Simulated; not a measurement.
**Hg2I: start and end of a relaxation**

A trial structure of Hg2I was built thus: species swapped into a database cell of Cs2Se (Cmcm, No. 63), with Hg on the Cs sites and I on the Se sites. Its size is a rough estimate.

POSCAR.start

```
Hg I
1.0
     2.46878   -5.48016    0.00000
     2.46878    5.48016    0.00000
     0.00000    0.00000    7.69697
Hg I
4 2
Direct
  0.00000 0.00000 0.00000
  0.00000 0.00000 0.50000
  0.30686 0.69314 0.75000
  0.69314 0.30686 0.25000
  0.62181 0.37819 0.75000
  0.37819 0.62181 0.25000
```

Computed with DFT PBE, scalar-relativistic, plane waves, PAW. Cutoff 420 eV, Gaussian smearing, Γ-centred meshes. Cell and atoms relax first on a coarse mesh, the cell is then made exact in the group found at 0.06 to 0.08 Å, and last on a converged mesh; the steps can't lower the symmetry of their start. No spin polarisation.

POSCAR.end

```
Hg I
1.0
     2.06653   -6.27136    0.00000
     2.06653    6.27136    0.00000
     0.00000    0.00000    7.59827
Hg I
4 2
Direct
  0.00000 0.00000 0.00000
  0.00000 0.00000 0.50000
  0.39154 0.60846 0.75000
  0.60846 0.39154 0.25000
  0.71228 0.28772 0.75000
  0.28772 0.71228 0.25000
```

The symmetry stays Cmcm (No. 63). The volume per atom shrinks by 5.4 %, from 34.7 to 32.8 Å³. The shortest distance goes from 3.20 Å (Hg–I) to 3.05 Å (Hg–I).

- Volume per atom: 32.82 Å³
- Density: 8.91 g/cm³
- Formation energy: −0.06 eV/atom
- Gap on the 8×8×4 mesh of the 6-atom cell: 0 eV (a metal)

The zero of energy is the elements' standard structures at the same level; no fitted shifts are applied. The references include crystalline Hg.

The last run used Gaussian smearing of 0.10 eV. No dispersion correction is applied, so the spacing and binding between layers, chains or molecules are poorly described. These runs have no spin–orbit coupling, which can matter for Hg and I. The reference form of I is held partly by dispersion forces, which this level lacks. A structure relaxed within its symmetry needn't be a true minimum. Another cell of the same search, in P-3m1, lies 78 meV/atom lower, so this cell isn't the stable form at this level.

Timing: 3 of the runs behind this (PBE cell relaxation; inputs of 3 to 6 atoms) needed 60 s to 4.9 min of wall time each, on one thread of Arm Neoverse V2. Launch command: `dft run input.yaml --threads 1 --pin off --max-ram 2560MiB --backend cpu --events-out ev --progress --plain --runs-dir out`. The hosts were shared with other jobs. The program was a development build.
